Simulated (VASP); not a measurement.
# NaF: optical spectrum of independent particles, by functional

NaF, Fm-3m (no. 225), 2 atoms in the cell.

| Functional | ε at zero frequency, electronic | Refractive index at 633 nm | Refractive index at 1064 nm | Direct gap on the mesh (eV) | Time (s) |
|---|---|---|---|---|---|
| PBE | 1.84 | 1.36 | 1.36 | 6.28 | 5.8 |
| LDA | 1.90 | 1.39 | 1.38 | 5.94 | 4.7 |
| PBEsol | 1.86 | 1.37 | 1.37 | 6.15 | 5.7 |
| r2SCAN | 1.75 | 1.33 | 1.32 | 7.15 | 25 |
| RPBE | 1.80 | 1.35 | 1.34 | 6.60 | 5.9 |

Limits: The 8×8×8 mesh is coarse for a spectrum: peaks stand apart that a denser mesh merges; the pull between electron and hole is left out; the onset follows the functional's gap, which semilocal functionals usually make too small.

## Input of the first row

INCAR:
```
PREC = Accurate
ENCUT = 460
ISMEAR = 0
SIGMA = 0.02
EDIFF = 1E-7
LASPH = T
KPAR = 4
LWAVE = T
LCHARG = F
LOPTICS = T
ALGO = Normal
NBANDS = 23
NEDOS = 2000
CSHIFT = 0.1
GGA = PE
```

KPOINTS:
```
k-points
0
Gamma
  8 8 8
```

POSCAR:
```
NaF
1.0
    0.0000000000      2.3200000000      2.3200000000
    2.3200000000      0.0000000000      2.3200000000
    2.3200000000      2.3200000000      0.0000000000
Na F
1 1
Direct
    0.0000000000      0.0000000000      0.0000000000
    0.5000000000      0.5000000000      0.5000000000
```

Commands:
```
cat potpaw_PBE.64/Na_pv/POTCAR potpaw_PBE.64/F/POTCAR > POTCAR
mpirun -np 4 vasp_std > vasp.out
```

Changes of the last row against the first:
```
- GGA = PE
+ GGA = RP
```

VASP 6.6.1 took 5.8 s on 4 cores (AMD EPYC 9R45 (Zen 5)), a shared host.
